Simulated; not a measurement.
Ribbons are cut from the relaxed SiTe2 monolayer (P-3m1, bond 2.73 Å, gap on the mesh 0.00 eV); N counts dimer lines (armchair) or zigzag chains, and the edge energy is per length, the mean of both edges over the sheet.

Computed with an electronic-structure code, DFT PBE, scalar-relativistic, plane waves, PAW.

Cutoff 420 eV, Gaussian smearing of 0.05 eV, energies at zero smearing, symmetry of each start kept, no spin polarisation.

Q: Order these by edge energy, lowest first.
A. zigzag, N = 4
B. armchair, N = 5

A: A (0.069 eV/Å), B (0.092 eV/Å).

```csv
start,atoms,k mesh,edge energy (eV/Å),period (Å),gap on the mesh (eV)
"zigzag, N = 4",12,1×1×23,0.069,3.656,0
"armchair, N = 5",15,1×1×8,0.092,6.613,0.11
```

Spin-orbit coupling is left out, which matters for the bands of heavy elements.

Gaps under about 0.2 eV rest on few k points and may close between them. Edges run without spin may have a lower magnetic state.

Cost: 2 runs of about 24 core-minutes in all, on AMD EPYC 7R43 (Zen 3) (shared hosts).